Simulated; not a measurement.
Theory: DFT PBE, scalar-relativistic, plane waves, PAW. All cells share a 420 eV cutoff and Γ-centred k meshes spaced at most about 0.3 Å⁻¹ (about 0.25 or finer for metals, 2π included). No spin polarisation.

All energies are static (0 K, no zero-point motion).

Two relaxed structures of NbAl4F3:

1.

```yaml
crystal:
  lattice:
    - [3.68741, 0.00000, 0.00000]
    - [0.00000, 3.68741, 0.00000]
    - [0.00000, 0.00000, 11.46660]
  atoms:
    - { symbol: Al, position: [0.00000, 0.00000, 0.03740] }
    - { symbol: Al, position: [0.00000, 0.00000, 0.69037] }
    - { symbol: Al, position: [0.00000, 0.50000, 0.48183] }
    - { symbol: Al, position: [0.50000, 0.00000, 0.48183] }
    - { symbol: Nb, position: [0.50000, 0.50000, 0.65459] }
    - { symbol: F, position: [0.00000, 0.00000, 0.18211] }
    - { symbol: F, position: [0.00000, 0.50000, 0.00094] }
    - { symbol: F, position: [0.50000, 0.00000, 0.00094] }
```

2.

```yaml
crystal:
  lattice:
    - [2.85901, 0.00000, 0.00000]
    - [0.00000, 3.71563, 6.63763]
    - [0.00000, -3.71563, 6.63763]
  atoms:
    - { symbol: Al, position: [0.50000, 0.40303, 0.40303] }
    - { symbol: Al, position: [0.00000, 0.31581, 0.96681] }
    - { symbol: Al, position: [0.00000, 0.96681, 0.31581] }
    - { symbol: Al, position: [0.50000, 0.75993, 0.75993] }
    - { symbol: Nb, position: [0.00000, 0.58131, 0.58131] }
    - { symbol: F, position: [0.00000, 0.85024, 0.85024] }
    - { symbol: F, position: [0.50000, 0.13348, 0.48940] }
    - { symbol: F, position: [0.50000, 0.48940, 0.13348] }
```

Question: Which form is favoured at zero pressure, and by what margin per atom?

Answer: Cell 1 is lower, by 158 meV/atom. Cell 1 has space group P4mm (No. 99), 19.5 Å³/atom and no gap on its mesh; cell 2 has space group Amm2 (No. 38), 17.6 Å³/atom and no gap. Counting F atoms around Al and Nb (those within 1.25 times the shortest such distance or 1.15 times the sum of covalent radii, 1.27 where that leaves under three; a plus sign parts nearer from farther groups; the shortest distance is added where it exceeds 1.18 times the sum of covalent radii; a slash parts the counts of unlike sites), cell 1 has Nb 4 from 4.4 Å, Al 2 from 3.9 Å/4 from 4.0 Å/1+4 and cell 2 has Nb 1+8 from 3.6 Å, Al 2/2 from 2.7 Å. Both come from invented guesses.

No dispersion correction is applied, so the spacing and binding between layers, chains or molecules are poorly described (P4mm), and this can change margins and order among such cells. A magnetic state wasn't ruled out in cells without spin, among them P4mm, Amm2. Cells relaxed within their symmetry can be saddle points.
